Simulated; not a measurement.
This guess for ReI4 is about to be relaxed.

```yaml
crystal:
  lattice:
    - [4.46402, -5.35345, 0.00000]
    - [4.46402, 5.35345, 0.00000]
    - [0.00000, 0.00000, 4.06776]
  atoms:
    - { symbol: Re, position: [0.50000, 0.50000, 0.50000] }
    - { symbol: I, position: [0.73274, 0.26726, 0.50000] }
    - { symbol: I, position: [0.28356, 0.28356, 0.00000] }
    - { symbol: I, position: [0.71644, 0.71644, 0.00000] }
    - { symbol: I, position: [0.26726, 0.73274, 0.50000] }
```

All numbers below come from DFT PBE, scalar-relativistic, plane waves, PAW. Cutoff 420 eV, Gaussian smearing, Γ-centred meshes. Cell and atoms relax first on a coarse mesh, the cell is then made exact in the group found at 0.06 to 0.08 Å, and last on a converged mesh; the steps can't lower the symmetry of their start. Collinear spin, starting moments Re 1.0 μB.

A guess keeps its type if space group and coordination stay and the shape of the cell changes little (axis ratios within about 15 %, angles within 6°); the volume may change.

Question: Does this structure survive the relaxation?

Answer: It doesn't keep its type. The symmetry stays Cmmm (No. 65). The volume per atom grows by 10.4 %, from 38.9 to 42.9 Å³. The shortest distance goes from 2.49 Å (Re–I) to 2.68 Å (Re–I). Counting neighbours within 15 % of an atom's shortest distance, the start has I 1/2, Re 6 and the end I 1/2, Re 6. In detail, at the end Re is surrounded by 6 I at 2.68–2.76 Å; I on a site of symmetry 2mm has 1 Re at 2.68 Å; I on a site of symmetry m2m is surrounded by 2 Re at 2.76 Å.

```cif
data_structure
_symmetry_space_group_name_H-M 'Cmmm'
_symmetry_Int_Tables_number 65
_cell_length_a 9.6045
_cell_length_b 11.4197
_cell_length_c 3.9154
_cell_angle_alpha 90.000
_cell_angle_beta 90.000
_cell_angle_gamma 90.000
_cell_volume 429.45
loop_
_atom_site_label
_atom_site_type_symbol
_atom_site_symmetry_multiplicity
_atom_site_Wyckoff_symbol
_atom_site_fract_x
_atom_site_fract_y
_atom_site_fract_z
_atom_site_occupancy
Re1 Re 2 c 0.50000 0.00000 0.50000 1
I1 I 4 h 0.77872 0.00000 0.50000 1
I2 I 4 i 0.50000 0.83017 0.00000 1
```

The last run used collinear spin, a 4×4×8 mesh (in the run's order of axes) for its 5-atom cell and Gaussian smearing of 0.10 eV. No dispersion correction is applied, so the spacing and binding between layers, chains or molecules are poorly described. These runs have no spin–orbit coupling, which can matter for I and Re. The magnetic state reached may not be the lowest. Symmetry constrained the relaxation, so the result can be a saddle point.

In counts of neighbours, a slash parts the counts of unlike sites.

Cost: of two of the runs behind this (PBE cell relaxation; inputs of 5 atoms), the shorter took 70 s of wall time and the longer 20 min, on one thread of Intel Xeon Platinum 8375C (Ice Lake). Launch command: `dft run input.yaml --threads 1 --pin off --max-ram 2560MiB --backend cpu --events-out ev --progress --plain --runs-dir out`. The hosts were shared with other jobs. The program was a development build.
